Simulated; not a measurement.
Molecular dynamics on a 1×1×1 supercell (4 atoms) of Ga₂AsP (ordering on zincblende), relaxed with r2SCAN. Forces come from PBE in a PAW code: Langevin thermostat and barostat (NPT), 450 K, steps of 2 fs. Computed, non-magnetic; the trajectory is short and the cell small, so nothing here is a converged average. The structure comes from a prototype and may be hypothetical.

```yaml
crystal:
  lattice:
    - [1.9649260703, 1.1344505956, 6.4199613415]
    - [-1.9649260703, 1.1344505956, 6.4199613415]
    - [0.0, -2.2689011913, 6.4199613415]
  atoms:
    - { symbol: P, position: [-5.05146e-05, -5.05146e-05, -5.05146e-05] }
    - { symbol: As, position: [0.5001237222, 0.5001237222, 0.5001237222] }
    - { symbol: Ga, position: [0.6273892173, 0.6273892173, 0.6273892173] }
    - { symbol: Ga, position: [0.1225375751, 0.1225375751, 0.1225375751] }
kpoints:
  mp_grid: { grid: [4, 4, 4] }
hamiltonian:
  xc: pbe
scf:
  occupations: { method: fermi_dirac, width: 0.039 }
md:
  ensemble: npt_langevin
  temperature: 450
  timestep: 2.0
  n_steps: 40
  initial_velocities: maxwell_boltzmann
  seed: 2611
```

Run as `dft run input.yaml --threads 4 --pin off --max-ram 3686MiB --backend cpu --events-out ev --progress --plain --runs-dir out`.

Problem. It ran on 4 threads of Arm Neoverse V1 (shared host), load about 0.7 per core. About how long did it take, and how much host memory at the peak?

Solution. About 83 s, with a peak of 0.46 GiB.

| step | t (fs) | T (K) | free energy F from step 0 (meV/atom) | kinetic energy (meV/atom) | pressure (GPa) | volume (Å³/atom) | largest force (eV/Å) |
| --- | --- | --- | --- | --- | --- | --- | --- |
| 0 | 0 | 338 | 0.0 | 43.6 | 3.02 | 21.47 | 0.05 |
| 1 | 2 | 301 | 0.5 | 38.9 | 3.01 | 21.47 | 0.20 |
| 2 | 4 | 366 | 1.8 | 47.3 | 3.07 | 21.47 | 0.39 |
| 3 | 6 | 346 | 4.1 | 44.7 | 3.09 | 21.47 | 0.60 |
| 4 | 8 | 378 | 7.3 | 48.9 | 3.16 | 21.47 | 0.81 |
| 5 | 10 | 301 | 11.2 | 38.9 | 3.16 | 21.47 | 1.00 |
| 6 | 12 | 260 | 15.0 | 33.6 | 3.15 | 21.49 | 1.16 |
| 7 | 14 | 194 | 18.3 | 25.1 | 3.07 | 21.51 | 1.29 |
| 8 | 16 | 169 | 21.2 | 21.9 | 2.99 | 21.54 | 1.38 |
| 9 | 18 | 153 | 24.4 | 19.8 | 2.92 | 21.57 | 1.48 |
| 10 | 20 | 160 | 27.5 | 20.7 | 2.87 | 21.60 | 1.59 |
| 11 | 22 | 129 | 30.3 | 16.7 | 2.80 | 21.62 | 1.69 |
| 12 | 24 | 164 | 32.5 | 21.2 | 2.79 | 21.63 | 1.76 |
| 13 | 26 | 128 | 33.9 | 16.6 | 2.71 | 21.65 | 1.82 |
| 14 | 28 | 159 | 34.2 | 20.5 | 2.59 | 21.70 | 1.85 |
| 15 | 30 | 202 | 33.2 | 26.1 | 2.41 | 21.75 | 1.84 |
| 16 | 32 | 241 | 31.9 | 31.2 | 2.23 | 21.81 | 1.82 |
| 17 | 34 | 264 | 30.5 | 34.2 | 2.03 | 21.86 | 1.80 |
| 18 | 36 | 270 | 29.0 | 34.9 | 1.79 | 21.93 | 1.75 |
| 19 | 38 | 317 | 27.5 | 40.9 | 1.53 | 22.01 | 1.70 |
| 20 | 40 | 332 | 25.6 | 42.9 | 1.25 | 22.09 | 1.62 |
| 21 | 42 | 302 | 23.3 | 39.1 | 0.92 | 22.18 | 1.51 |
| 22 | 44 | 262 | 21.4 | 33.9 | 0.58 | 22.27 | 1.40 |
| 23 | 46 | 254 | 20.1 | 32.9 | 0.29 | 22.36 | 1.29 |
| 24 | 48 | 301 | 19.2 | 38.9 | 0.04 | 22.45 | 1.19 |
| 25 | 50 | 358 | 18.7 | 46.3 | -0.18 | 22.53 | 1.10 |
| 26 | 52 | 266 | 18.3 | 34.4 | -0.49 | 22.62 | 1.01 |
| 27 | 54 | 260 | 17.2 | 33.6 | -0.74 | 22.70 | 0.90 |
| 28 | 56 | 228 | 15.8 | 29.5 | -0.97 | 22.77 | 0.79 |
| 29 | 58 | 203 | 15.1 | 26.3 | -1.19 | 22.84 | 0.80 |
| 30 | 60 | 271 | 14.8 | 35.0 | -1.37 | 22.92 | 0.81 |
| 31 | 62 | 294 | 14.3 | 38.0 | -1.51 | 22.97 | 0.82 |
| 32 | 64 | 338 | 13.5 | 43.7 | -1.60 | 23.01 | 0.81 |
| 33 | 66 | 412 | 12.6 | 53.2 | -1.67 | 23.05 | 0.79 |
| 34 | 68 | 438 | 11.5 | 56.7 | -1.73 | 23.07 | 0.76 |
| 35 | 70 | 533 | 10.2 | 68.9 | -1.73 | 23.09 | 0.71 |
| 36 | 72 | 461 | 9.0 | 59.6 | -1.84 | 23.11 | 0.64 |
| 37 | 74 | 443 | 8.0 | 57.3 | -1.92 | 23.12 | 0.56 |
| 38 | 76 | 483 | 7.0 | 62.4 | -1.95 | 23.13 | 0.50 |
| 39 | 78 | 551 | 6.0 | 71.2 | -1.92 | 23.13 | 0.46 |
| 40 | 80 | 510 | 4.9 | 66.0 | -1.94 | 23.11 | 0.41 |

The temperature starts at 338 K, is lowest at step 13 (128 K, 26 fs) and ends at 510 K. The atoms start on their lattice sites with kinetic energy alone, so much of it first passes into potential energy. The first value is 3/4 of the setting, since velocities are drawn without the motion of the centre of mass and T is counted over all atoms.

Positions (Å) and forces (eV/Å) at step 40:
```
cell (Å): 2.014 1.163 6.580; -2.014 1.163 6.580; 0.000 -2.326 6.580
P   -0.023  -0.122   0.099    -0.105   0.287  -0.083
As   0.040  -0.156   9.960     0.066   0.355   0.048
Ga  -0.048  -0.082  12.492     0.182  -0.326  -0.165
Ga   0.058  -0.119   2.491    -0.143  -0.316   0.199
```
